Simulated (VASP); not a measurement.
In3GaN4: band structure with PBEsol

The system is In3GaN4.

```
In Ga N
1.0
    -1.72635    2.99012    0.00000
    -5.17905   -2.99012    0.00000
     3.45270    0.00000    5.62183
In Ga N
3 1 4
Direct
  0.24954 0.91621 0.49908
  0.74954 0.41621 0.49908
  0.49954 0.83288 0.99908
  0.99954 0.33288 0.99908
  0.93796 0.60462 0.87592
  0.43796 0.10462 0.87592
  0.18796 0.52129 0.37592
  0.68796 0.02129 0.37592
```

The cell comes from a database or a generator and needn't be the stable form of this composition.

```yaml
Program: VASP 6.6.1
Task: band structure
Functional: PBEsol
Potentials_or_basis: VASP PAW PBE potentials, release 64 (In_d, Ga_d, N)
Cutoff: 520 eV
k_mesh: 10 × 6 × 10
Occupations: gaussian, width 0.02 eV
Spin: no spin polarisation
Further_INCAR_settings: ALGO = Fast; EDIFF = 1e-07; NBANDS = 46
```

| Property | Result |
| --- | --- |
| Band gap along the path | none (metal or under the smearing width) |

Levels at the corners of the path, in eV from the Fermi level:
```
point  band 33  band 34  band 35  band 36  band 37  band 38  band 39  band 40
    Γ    -0.96    -0.12    -0.02    -0.01     0.00     2.75     3.44     3.53
    X    -2.03    -1.98    -1.61    -1.55     4.24     4.50     4.98     5.11
    X    -2.03    -1.98    -1.61    -1.55     4.24     4.50     4.98     5.11
    L    -1.85    -1.65    -1.58    -1.21     3.36     3.59     4.28     4.98
    L    -1.85    -1.65    -1.58    -1.21     3.36     3.59     4.28     4.98
    T    -1.74    -1.67    -1.67    -0.94     3.19     3.45     3.99     4.57
    T    -1.74    -1.67    -1.67    -0.94     3.19     3.45     3.99     4.57
    W    -1.57    -1.45    -1.25    -1.13     3.00     3.41     4.16     4.40
    W    -1.57    -1.45    -1.25    -1.13     3.00     3.41     4.16     4.40
    R    -2.19    -2.10    -1.42    -1.25     4.20     4.65     5.01     5.24
    R    -2.19    -2.10    -1.42    -1.25     4.20     4.65     5.01     5.24
   X1    -2.03    -1.98    -1.61    -1.55     4.24     4.50     4.98     5.11
   X1    -2.03    -1.98    -1.61    -1.55     4.24     4.50     4.98     5.11
    Z    -0.66    -0.58    -0.35    -0.35     2.30     2.69     3.87     4.59
    Z    -0.66    -0.58    -0.35    -0.35     2.30     2.69     3.87     4.59
    Γ    -0.96    -0.12    -0.02    -0.01     0.00     2.75     3.44     3.53
    Γ    -0.96    -0.12    -0.02    -0.01     0.00     2.75     3.44     3.53
    Y    -1.08    -1.04    -0.76    -0.62     2.98     3.38     3.51     4.86
    Y    -1.08    -1.04    -0.76    -0.62     2.98     3.38     3.51     4.86
    S    -0.95    -0.79    -0.71    -0.56     2.73     2.80     4.23     4.79
    S    -0.95    -0.79    -0.71    -0.56     2.73     2.80     4.23     4.79
    W    -1.57    -1.45    -1.25    -1.13     3.00     3.41     4.16     4.40
   L1    -1.85    -1.65    -1.58    -1.21     3.36     3.59     4.28     4.98
    Y    -1.08    -1.04    -0.76    -0.62     2.98     3.38     3.51     4.86
   Y1    -1.08    -1.04    -0.76    -0.62     2.98     3.38     3.51     4.86
    Z    -0.66    -0.58    -0.35    -0.35     2.30     2.69     3.87     4.59
```

It took 15 min on 2 MPI ranks on Intel(R) Xeon(R) 6975P-C (Granite Rapids), on a shared host, peak memory 0.8 GiB a rank.

Caveat: the log is that of the step along the path at fixed density, whose energy, stress, charges and moments have no meaning; spin-orbit coupling is left out, which moves the levels of the heavy elements.
